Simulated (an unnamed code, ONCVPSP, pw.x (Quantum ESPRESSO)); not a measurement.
**Equation-of-state test of one ONCV potential (germanium (Ge))**

```json
{"Element": "germanium", "Generator": "ONCVPSP 4.0.1", "Type": "optimised norm-conserving Vanderbilt (ONCV)", "Functional": "PBE", "Relativity": "scalar-relativistic", "Frozen core": "[Ar] 3d10", "Valence charge": "4", "Reference configuration": "4s2 4p1 (charge +1)", "Partial waves": "4s: rc 1.75 bohr, ncon 3, nbas 6, qcut 3.7 1/bohr, 2 projectors, debl 2.4 Ha; 4p: rc 2.30 bohr, ncon 4, nbas 8, qcut 3.9 1/bohr, 1 projector; d scattering state at 0.41 Ha: rc 2.25 bohr, ncon 4, nbas 7, qcut 3.9 1/bohr, 1 projector", "Local potential": "polynomial inside 1.10 bohr (lpopt 5, dvloc0 4 Ha)", "Core correction": "none"}
```

Atomic tests: cutoffs needed: 11 Ha and 29 Ha (the cutoffs (Ha) at which the residual kinetic energy of the hardest occupied pseudo-wave falls to 1 and 0.1 mHa per electron); ghost test: no bound ghost flagged; GHOST(+) flagged for s at 93.2 eV; largest excitation error: +99 meV (all-electron minus pseudo) for 4s1 4p0, out of 4 test configurations.

Crystal test: fcc Ge in pw.x 7.5, no spin, 13³ k-points, Fermi–Dirac smearing 0.01 Ry, cutoffs 70/280 Ry. The reference is all-electron LAPW (unnamed code) with the same functional, mesh and smearing; V0 and B0 come from Birch–Murnaghan fits to the pressures at five volumes. Errors are pseudo minus all-electron; Δ is the rms difference of the E(V) curves that follow from these fits, minima aligned, over ±6 % about the mean V0. Mesh and smearing are coarse, so the numbers serve the comparison and aren't converged zero-temperature values; the lattice is a test structure that the element need not adopt.

| V (Å³/atom) | P all-electron (GPa) | P pseudo (GPa) |
| --- | --- | --- |
| 18.596 | 3.50 | -0.46 |
| 19.086 | 1.64 | -2.05 |
| 19.575 | 0.01 | -3.41 |
| 20.064 | -1.41 | -4.60 |
| 20.554 | -2.66 | -5.62 |

All-electron: a0 = 4.278 Å (V0 = 19.58 Å³/atom), B0 = 60.8 GPa.

Pseudopotential: mean pressure error (GPa): -3.44. The pressure does not cross zero within the volumes sampled, so no fit is given. This is a poor potential for the solid.

Q: At the middle volume, how do free energy and pressure move when the wave cutoff is lowered (ecutrho kept at four times it)?

A:

| cutoff (Ry) | shift of F (meV/atom) | shift of P (GPa) |
| --- | --- | --- |
| 32 | +22.5 | -0.16 |
| 42 | +18.7 | -0.12 |
| 56 | +4.8 | -0.24 |

The 8 pw.x runs together took about 59 s on one core of a shared server CPU.
